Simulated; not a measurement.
Input

```yaml
crystal:
  lattice:
    - [0.0, 1.6874902469, 1.6874902469]
    - [1.6874902469, 0.0, 1.6874902469]
    - [1.6874902469, 1.6874902469, 0.0]
  atoms:
    - { symbol: Fe, position: [0.0, 0.0, 0.0] }
hamiltonian:
  xc: lda
  pseudopotentials:
    kind: paw
    paw:
      Fe: "pseudopotentials/Fe.paw"
basis:
  ecutwfc: 420
  fft_grid_basis: typed
kpoints:
  mp_grid: { grid: [26, 26, 26], shift: [0, 0, 0] }
magnetization:
  spin_polarized: false
scf:
  occupations: { method: fermi_dirac, width: 0.1 }
output:
  write_density: true
  write_potential: true
  elf: true
  volumetric_format: npy
```

Output

```
Warning: the record states the generating functional pbe (its physics header spells it `PBE`), which answers neither for hamiltonian.xc's functional nor for the lda family's — results may be inconsistent (PPs are generated against a specific XC)
Engine: dft, aarch64-unknown-linux-gnu
Pseudopotentials: kind: paw
Pseudopotential: Fe, paw, valence charge 16, recommended cutoff 420 eV (normal) 
Functional definition: SPW92
  exchange = slater_x
  correlation = pw_c
Crystal: 1 atoms, lattice volume = 9.611 Å³
Basis set: ecut = 420 eV, 169 PW (Γ)
Bands: 12, of which v1, the nominal top of the filled ones, is band 8 counted from 1 (7 counted from 0)
Symmetry: 48 space group operations
Space group: Fm-3m (ITA 225), of the structure as read, at distance tolerance 2.1e-5 Å
k-points: 511 of 17576
Non-local potential: Fe, projectors of the file, l = 0: 3, l = 1: 2, l = 2: 3, l = 3: 1
PAW form: soft (Blöchl's): semilocal exchange-correlation on the pseudo side does not see the compensation charge
PAW frozen core: Fe, regenerated for the run's functional, and the local potential with it (the file was generated under x = pbe(κ = 0.804, μ = 0.2195149727645171), c = pbe(β = 0.06672455060314922))
PAW one-centre angular grid: Fe, 590 points (default); XC on 64 Gauss nodes
Initial density: superposition of atomic densities (neutral atoms: chi_scale 0, normalization atom), corrected by the library's trained network
Initial wavefunctions: pseudopotential atomic-orbital guess
Functional: x = slater, c = lda
SCF iter   1: F=—  HF=-4420.044118 eV  |F-HF|=—  |Δ(HF+E_count)|=         —  Δρ=2.31e-2  dr2=2.52e-2  ethr=1.77e-3  ⟨swp⟩=4.9  Hψ=32750  notcnv=0
SCF iter   2: F=—  HF=-4420.043128 eV  |F-HF|=—  |Δ(HF+E_count)|=   9.90e-4  Δρ=1.60e-2  dr2=1.59e-2  ethr=1.58e-4  ⟨swp⟩=3.1  Hψ=16120  notcnv=0
SCF iter   3: F=—  HF=-4420.038515 eV  |F-HF|=—  |Δ(HF+E_count)|=   4.61e-3  Δρ=3.12e-3  dr2=2.65e-4  ethr=9.91e-5  ⟨swp⟩=2.3  Hψ=10408  notcnv=0
SCF iter   4: F=—  HF=-4420.038577 eV  |F-HF|=—  |Δ(HF+E_count)|=   6.19e-5  Δρ=2.98e-4  dr2=3.39e-6  ethr=1.66e-6  ⟨swp⟩=1.5  Hψ=7063  notcnv=0
SCF iter   5: F=—  HF=-4420.038577 eV  |F-HF|=—  |Δ(HF+E_count)|=   4.78e-8  Δρ=2.17e-5  dr2=2.28e-8  ethr=2.12e-8  ⟨swp⟩=2.4  Hψ=9847  notcnv=0
SCF iter   6: F=-4420.038577 eV  HF=-4420.038577 eV  |F-HF|=1.73e-10  |Δ(HF+E_count)|=   3.78e-9  Δρ=2.53e-6  dr2=3.32e-10  ethr=1.42e-10  ⟨swp⟩=1.6  Hψ=16923  notcnv=0
SCF 1 converged in 6 iterations: F = -4420.038577 eV  dr2 = 3.32e-10
SCF converged after 6 iterations
Free energy (F): -4420.038577 eV
Harris-Foulkes:  -4420.038577 eV  (|F-HF|=1.73e-10)
Internal energy: -4419.987515 eV  (E = F + TS)
E sigma→0 (E₀):  -4420.013046 eV
Entropy (-TS):   -0.051062 eV (-51.062 meV/atom)
Fermi energy:    22.149699 eV
--- Per-component energies (eV) ---
  E_band       = -156.678295
  E_kinetic    = 357.910399
  E_local      = -1855.863213  (includes V_loc(G=0)·N_el)
  E_nonlocal   = 217.309623
  E_hartree    = 786.919393
  E_xc         = -119.665822
  E_vxc        = -154.910430  (∫ρ·V_xc dr)
  E_paw        = -1303.101596  (= ΣΔE_a)
  E_vpaw       = -294.965479  (= ΣTr[D̂ρ^β])
  E_aug_tail   = 0.000998  (compensation charges beyond the density's cutoff)
  E_ewald      = -2503.898833
  E_core_change = 0.401536  (= ΣΔE_core)
  E_smearing   = -0.051062  (= −TS)
  E_closure    = 0.000000  (closes the sum)
  Σ components = -4420.038577   (vs F -4420.038577, Δ=0.00e0)
--- Band table (eV; the first three rows and the last of 511) ---
  k-point 0: bands = ["-64.3657", "-30.3647", "-30.3647", "-30.3647", "12.8837", "20.3281", "20.3281", "20.3281", "22.0736", "22.0736", "45.2290", "51.2218"]
  k-point 1: bands = ["-64.3634", "-30.3761", "-30.3662", "-30.3662", "12.9509", "20.3011", "20.3490", "20.3490", "22.0628", "22.0628", "45.2081", "50.4303"]
  k-point 2: bands = ["-64.3566", "-30.4097", "-30.3705", "-30.3705", "13.1504", "20.2239", "20.4077", "20.4077", "22.0346", "22.0346", "45.0790", "48.9283"]
  k-point 510: bands = ["-64.1565", "-30.8853", "-30.8321", "-30.6457", "17.9474", "19.0251", "19.5681", "21.9198", "23.5743", "31.5614", "32.8059", "34.5374"]
```

The run behind this took 2 s of wall time on 2 threads of Arm Neoverse V2. The host was shared, and the program was a development build.
